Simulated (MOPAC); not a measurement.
Settings test, MOPAC on CaO

Simulated with MOPAC 23.2.5. This is a test of settings. The cell was built from a prototype and was relaxed with r2SCAN in plane waves (unnamed code). Not every such cell is a known phase. All runs are without spin polarisation.

The symmetry is Fm-3m (No. 225, cubic); conventional cell a = 4.795 Å, 13.78 Å³ an atom. Ca is surrounded by 6 O at 2.40 Å; O is surrounded by 6 Ca at 2.40 Å.

The base run uses PM7 on a cluster of 64 atoms.

```
PM7 1SCF GRADIENTS AUX(PRECISION=6) THREADS=1
crystal as a cluster of 2x2x2 conventional cells

Ca 4.795100 1 0.000000 1 0.000000 1
O 7.192650 1 2.397550 1 2.397550 1
Ca 7.192650 1 2.397550 1 0.000000 1
O 0.000000 1 4.795100 1 2.397550 1
Ca 7.192650 1 0.000000 1 2.397550 1
O 0.000000 1 2.397550 1 4.795100 1
Ca 0.000000 1 0.000000 1 0.000000 1
O 2.397550 1 2.397550 1 2.397550 1
Ca 2.397550 1 2.397550 1 0.000000 1
O 4.795100 1 4.795100 1 2.397550 1
Ca 4.795100 1 4.795100 1 0.000000 1
O 7.192650 1 7.192650 1 2.397550 1
Ca 7.192650 1 7.192650 1 0.000000 1
O 0.000000 1 0.000000 1 2.397550 1
Ca 2.397550 1 0.000000 1 2.397550 1
O 4.795100 1 2.397550 1 4.795100 1
Ca 4.795100 1 2.397550 1 2.397550 1
O 7.192650 1 4.795100 1 4.795100 1
Ca 7.192650 1 4.795100 1 2.397550 1
O 0.000000 1 7.192650 1 4.795100 1
Ca 4.795100 1 0.000000 1 4.795100 1
O 7.192650 1 2.397550 1 7.192650 1
Ca 7.192650 1 2.397550 1 4.795100 1
[... 27 lines left out ...]
Ca 0.000000 1 7.192650 1 2.397550 1
O 2.397550 1 0.000000 1 4.795100 1
Ca 0.000000 1 4.795100 1 4.795100 1
O 2.397550 1 7.192650 1 7.192650 1
Ca 2.397550 1 7.192650 1 4.795100 1
O 4.795100 1 0.000000 1 7.192650 1
Ca 0.000000 1 2.397550 1 7.192650 1
O 2.397550 1 4.795100 1 0.000000 1
Ca 2.397550 1 4.795100 1 7.192650 1
O 4.795100 1 7.192650 1 0.000000 1
Ca 4.795100 1 7.192650 1 7.192650 1
O 7.192650 1 0.000000 1 0.000000 1
Ca 0.000000 1 7.192650 1 7.192650 1
O 2.397550 1 0.000000 1 0.000000 1
Tv 9.590201 1 0.000000 1 0.000000 1
Tv 0.000000 1 9.590201 1 0.000000 1
Tv 0.000000 1 0.000000 1 9.590201 1
```

Command: `mopac run.mop`. It took 5.4 s on 1 thread of Arm Neoverse V1 (shared host), peak memory 0.023 GiB.

It converged with a gap of 2.46 eV. MOPAC's gap is a Hartree-Fock orbital gap, usually far wider than a measured one, and its energy is the heat of formation.

Each further run moved one setting: method (Hamiltonian); CUTOFP (reach of the lattice sums in Å); cluster (size of the cluster in conventional cells). Changes are from the base run, which isn't itself converged in every setting; energies of another Hamiltonian, functional, basis or charge aren't compared.

| setting | how it ended | gap change (eV) | energy change (meV/atom) | time (s) |
| --- | --- | --- | --- | --- |
| method = PM6-D3H4 | converged | 3.60 | – | 2.3 |
| method = PM3 | converged | 5.90 | – | 2.2 |
| method = AM1 | converged | -2.42 | – | 2.2 |
| CUTOFP = 40 | converged | 0.00 | -12.6 | 6.1 |
| method = PM8 (poor on purpose) | refused | – | – | 0.05 |
| cluster = 1x1x1 (poor on purpose) | refused | – | – | 0.04 |

With method = PM8 nothing was computed: the Hamiltonian has no parameters for an element here. With cluster = 1x1x1 nothing was computed: the program refuses so small a cluster.

The end of the log, shortened, for method = PM8:

```
    NO.       ATOM           X           Y           Z
 DATA ARE NOT AVAILABLE FOR ELEMENT NO.  8
 DATA ARE NOT AVAILABLE FOR ELEMENT NO. 20
          SOME ELEMENTS HAVE BEEN SPECIFIED FOR WHICH
          NO PARAMETERS ARE AVAILABLE.  CALCULATION STOPPED.
          Parameters for some elements are missing
           Empirical Formula: O32 Ca32  =    64 atoms
 *     Error and normal termination messages reported in this calculation     *
 * Parameters for some elements are missing                                   *
 * JOB ENDED NORMALLY                                                         *
 TOTAL JOB TIME:             0.00 SECONDS
 == MOPAC DONE ==
```
